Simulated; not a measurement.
Harmonic frequencies (cm⁻¹) at PBE0-D4/def2-TZVP from the program: 102, 305, 390, 446, 471, 521, 543, 690, 709, 788, 849, 887, 968, 2125, 2162, 2206, 2244, 2688.

Question: Which molecule is it?
A. `FC1N=C=N1`
B. `[BH]1[SiH2][GeH2]1`
C. `C=C1CC1`
D. `C1=C[Se]1`

Answer: B.

Wall times of runs on species here: PBE0-D4/def2-TZVP vibrational analysis (4 runs), 25 s to 1.7 min each. They ran on 2 to 4 threads of Arm Neoverse V1 or Intel Xeon Platinum 8375C. Shared hosts; development build.
